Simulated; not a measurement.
All numbers below come from DFT PBE, scalar-relativistic, plane waves, PAW. Cutoff 420 eV, Γ-centred meshes of about 0.25 Å⁻¹ or finer for metals and 0.3 Å⁻¹ for insulators (2π included), Gaussian smearing. No spin polarisation.

All energies are static (0 K, no zero-point motion).

Two relaxed structures of PtAu₂Se₄:

A.

```cif
data_structure
_symmetry_space_group_name_H-M 'Cmmm'
_symmetry_Int_Tables_number 65
_cell_length_a 7.9141
_cell_length_b 10.9907
_cell_length_c 3.7843
_cell_angle_alpha 90.000
_cell_angle_beta 90.000
_cell_angle_gamma 90.000
_cell_volume 329.16
loop_
_atom_site_label
_atom_site_type_symbol
_atom_site_symmetry_multiplicity
_atom_site_Wyckoff_symbol
_atom_site_fract_x
_atom_site_fract_y
_atom_site_fract_z
_atom_site_occupancy
Pt1 Pt 2 a 0.00000 0.00000 0.00000 1
Se1 Se 4 i 0.50000 0.72872 0.00000 1
Se2 Se 4 h 0.21189 0.00000 0.50000 1
Au1 Au 4 f 0.25000 0.75000 0.50000 1
```

B.

```cif
data_structure
_symmetry_space_group_name_H-M 'P-3m1'
_symmetry_Int_Tables_number 164
_cell_length_a 4.0028
_cell_length_b 4.0028
_cell_length_c 12.8471
_cell_angle_alpha 90.000
_cell_angle_beta 90.000
_cell_angle_gamma 120.000
_cell_volume 178.27
loop_
_atom_site_label
_atom_site_type_symbol
_atom_site_symmetry_multiplicity
_atom_site_Wyckoff_symbol
_atom_site_fract_x
_atom_site_fract_y
_atom_site_fract_z
_atom_site_occupancy
Pt1 Pt 1 b 0.00000 0.00000 0.50000 1
Se1 Se 2 d 0.33333 0.66667 0.87983 1
Se2 Se 2 d 0.66667 0.33333 0.40849 1
Au1 Au 2 c 0.00000 0.00000 0.18467 1
```

Question: Which is lower in energy, and by how much?

Answer: A is lower, by 181 meV/atom. A has space group Cmmm (No. 65), 23.5 Å³/atom and no gap on its mesh; B has space group P-3m1 (No. 164), 25.5 Å³/atom and no gap. Counting Se atoms around Au and Pt (those within 1.25 times the shortest such distance or 1.15 times the sum of covalent radii), A has Pt 6, Au 6 and B has Pt 6, Au 3. Both come from trial cells of a structure search, whose lowest cell (P2/m, 26.7 Å³/atom) lies 77 meV/atom below the lower of the two.

No dispersion correction is applied, so the spacing and binding between layers, chains or molecules are poorly described (P-3m1), and this can change margins and order among such cells. Spin–orbit coupling, which can matter for Au and Pt, is left out. Trial moments fell under 0.15 μB along the way in Cmmm and P-3m1; another start might hold them. With atoms moved at random, A (by 77 meV/atom) fell into a lower structure. B had no clear such test and can be a saddle point. Some candidate types were left out of the draw beforehand, so a known form may be missing.

Wall-clock times, where recorded: PBE single point (4 runs, 7 atoms), 28 to 54 s each on one thread; PBE cell relaxation (3 runs, 7 atoms), 80 s to 11 min each on one thread; PBE phonon run, 16 min on 3 threads. They ran on Arm Neoverse V2. Launch command of the longest: `dft run input.yaml --threads 3 --pin off --max-ram 7680MiB --backend cpu --events-out ev --progress --plain --runs-dir out`. The times give a sense of scale, and aren't a controlled comparison. The hosts were shared, and the program was a development build.
